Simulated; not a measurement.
LaSi2Ru2: energy above given cell and pressure against volume ratio

All results are calculated. Plane-wave density functional theory, PAW datasets, Gaussian smearing 0.05 eV: equation of state, the given zero-pressure cell scaled in volume with shape and atoms relaxed.

The cell before it is scaled or strained (space group I4/mmm, No. 139):
```
LaSi2Ru2
1.0
     -2.1317     2.1317     5.0359
      2.1317    -2.1317     5.0359
      2.1317     2.1317    -5.0359
La Ru Si
1 2 2
Direct
  0.00000 0.00000 0.00000
  0.75000 0.25000 0.50000
  0.25000 0.75000 0.50000
  0.36020 0.36020 0.00000
  0.63980 0.63980 0.00000
```

Settings of every row: functional RPBE; exact exchange fraction 0; fraction rule fixed; exchange screening 0 Å⁻¹; dispersion none; spin treatment none; moment partition spheres; spin axis none; wave cutoff 420 eV; k mesh 8x8x8.

Atom hubbard u: 0 on all atoms.

Limits: no spin-orbit coupling, which matters for these elements.

```csv
row,volume ratio,V (Å³/atom),energy above given cell (meV per atom),pressure (GPa)
1,0.96,17.574,11.1,5.09
2,0.98,17.94,?,?
3,1,18.306,0,0.04
4,1.02,18.672,2.26,-1.94
5,1.04,19.038,8.69,-3.66
```

Question: what energy above given cell and pressure should row 2 give?

Worked fit of energy above given cell. Take u = (V_r/V)^(2/3) − 1 with V_r = 18.489 Å³ an atom, which is twice the finite (Eulerian) strain; such expansions in the strain, on which the Birch-Murnaghan equation of state is built, carry the rest volume and the bulk modulus. The shown rows have u = 0.03442, 0.00665, -0.00654, -0.01932. Least squares give energy above given cell = 0.535 − 161.24 × u + 13593.1 × u² meV per atom; a straight line predicts inner rows, each left out in turn, worse (root mean square 6 against 0.18 meV per atom). The rows lie off it by 0.01, -0.06, 0.09, -0.03 (root mean square 0.056 meV per atom). The withheld row has u = 0.0203, so the fit gives 0.535 − 161.24 × (0.0203) + 13593.1 × (0.0203)² = 2.86 meV per atom.

The calculation gave 2.65 meV per atom. The fit lies 0.21 meV per atom (7.9 % of the value, 1.9 % of the column's range) above it; its largest miss of a shown row is 0.09 meV per atom.

Worked fit of pressure. Take u = (V_r/V)^(2/3) − 1 with V_r = 18.489 Å³ an atom, which is twice the finite (Eulerian) strain; such expansions in the strain, on which the Birch-Murnaghan equation of state is built, carry the rest volume and the bulk modulus. The shown rows have u = 0.03442, 0.00665, -0.00654, -0.01932. Least squares give pressure = −0.992 + 151.79 × u + 721.9 × u² GPa; a straight line predicts inner rows, each left out in turn, worse (root mean square 0.32 against 0.027 GPa). The rows lie off it by 0.00, -0.01, 0.01, 0.00. The pressure vanishes at u = 0.0063, or V = 18.31 Å³ an atom, and there the bulk modulus with shape and atoms relaxed is B = −V dP/dV = (2/3)(1 + u) dP/du = 108 GPa. The withheld row has u = 0.0203, so the fit gives −0.992 + 151.79 × (0.0203) + 721.9 × (0.0203)² = 2.39 GPa.

The calculation gave 2.37 GPa. The fit lies 0.02 GPa (0.23 % of the column's range) above it; its largest miss of a shown row is 0.01 GPa.

Run times: 5 of the runs behind this (RPBE fixed-volume relaxation; inputs of 5 atoms) needed 6.6 to 7.4 s of wall time each (median 7 s), on 8 threads of Arm Neoverse V1. Launch command: `dft run input.yaml --threads 8 --pin off --max-ram 12288MiB --backend cpu --events-out ev --progress --plain --runs-dir out`. The hosts were shared with other jobs. The program was a development build.
